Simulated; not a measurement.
This Te₅W structure is the end of a relaxation. The cell was found from a structure generator's guess, not taken from experiment.

The calculation used an electronic-structure code, DFT PBE, scalar-relativistic, plane waves, PAW. Cutoff 420 eV, Γ-centred mesh, Gaussian smearing, no spin polarisation.

```cif
data_structure
_symmetry_space_group_name_H-M 'P 1'
_symmetry_Int_Tables_number 1
_cell_length_a 5.4965
_cell_length_b 5.4965
_cell_length_c 6.0283
_cell_angle_alpha 90.000
_cell_angle_beta 90.000
_cell_angle_gamma 120.000
_cell_volume 157.72
loop_
_atom_site_label
_atom_site_type_symbol
_atom_site_fract_x
_atom_site_fract_y
_atom_site_fract_z
_atom_site_occupancy
Te1 Te 0.33333 0.66667 0.00000 1
Te2 Te 0.66667 0.33333 0.00000 1
Te3 Te 0.33333 0.66667 0.50000 1
Te4 Te 0.66667 0.33333 0.50000 1
Te5 Te 0.00000 0.00000 0.00000 1
W1 W 0.00000 0.00000 0.50000 1
```

The zero of energy is the elements' standard structures at the same level; no fitted shifts are applied.

Q: What space group does it have?

A: P6/mmm (No. 191). Conventional cell: a = 5.496 Å, c = 6.028 Å. Around Te on a site of symmetry -6m2 lie 8 Te at 3.01–3.17 Å; Te on a second site of symmetry -6m2 has 5 Te at 3.01–3.17 Å and 3 W at 3.17 Å; around Te on a site of symmetry 6/mmm lie 2 W at 3.01 Å and 6 Te at 3.17 Å; around W lie 8 Te at 3.01–3.17 Å.

Q: What is its formation energy per atom?

A: +0.73 eV/atom. The separate elements lie lower, so it is unstable against them.

Q: Is it a metal?

A: Yes, bands cross the Fermi level on the 12×12×6 mesh.

The last run used a 12×12×6 mesh (in the run's order of axes) for its 6-atom cell and Gaussian smearing of 0.10 eV. These runs have no spin–orbit coupling, which can matter for Te and W. The cell is a metal run without spin; a magnetic state may lie lower. The reference form of Te is held partly by dispersion forces, which this level lacks. Symmetry constrained the relaxation, so the result can be a saddle point. Another cell of Te5W relaxed alike, in P-62m, lies 0.40 eV/atom lower, so this cell isn't the stable form at this level.

Wall-clock times with 6 atoms in the input, where recorded: PBE single point, 6.1 s; PBE cell relaxation (4 runs), 39 s to 4.2 min each. They ran on one thread of Arm Neoverse V2. Launch command: `dft run input.yaml --threads 1 --pin off --max-ram 2560MiB --backend cpu --events-out ev --progress --plain --runs-dir out`. Each time covers all that its run computed. The hosts were shared, so the times are rough. The program was a development build.
